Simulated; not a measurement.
# Is this BeH₂ structure stable?

It was reached by relaxing an invented guess, and it needn't be the stable form of this composition.

Level of theory: DFT PBE, scalar-relativistic, plane waves, PAW. Settings of the last relaxation (12-atom cell): 420 eV, 6×6×6 k points, Gaussian smearing of 0.02 eV, no spin polarisation.

```
Be H
1.0
     3.23845   -3.14492    0.00000
     3.23845    3.14492    0.00000
    -3.23409    0.00000    4.72578
Be H
4 8
Cartesian
  2.1746 -0.3574 3.5222
  1.0682 -0.3574 1.2036
  5.0504 0.3251 1.1892
  -1.8075 0.3251 3.5366
  1.6214 0.2501 2.3629
  1.3150 -0.2621 4.6882
  3.2715 0.5906 3.5829
  -0.8008 1.3885 3.3979
  -0.0287 0.5906 1.1429
  4.0436 1.3885 1.3278
  1.9278 -0.2621 0.0376
  1.6214 2.6257 2.3629
```

Energies over the elements count from the elements' standard structures at the same level (H₂ as a molecule), with no fitted energy shifts.

Question: These tests were run: energy against the elements; phonons on a 2×2×2 q mesh. What do they show?

Answer:

```
                       test                            result
energy against the elements                    +0.002 eV/atom
  phonons on a 2×2×2 q mesh  imaginary modes down to 59i cm⁻¹
```

It fails one test: phonons on a 2×2×2 q mesh. So it isn't even a local minimum. Undecided within the accuracy: energy against the elements.

With hydrogen, zero-point motion can shift formation energies by some tens of meV/atom. The run for the phonons used a 6×6×6 k mesh.

Wall times, where recorded: PBE single point (12 atoms), 0.82 s; PBE cell relaxation (12 atoms), 12 s; PBE phonon run, 6.2 min. They ran on 4 threads of Arm Neoverse V2. Launch command: `dft run input.yaml --threads 4 --pin off --max-ram 8192MiB --backend cpu --events-out ev --progress --plain --runs-dir out`. The times give a sense of scale, and aren't a controlled comparison. The hosts were shared, so the times are rough. The program was a development build.
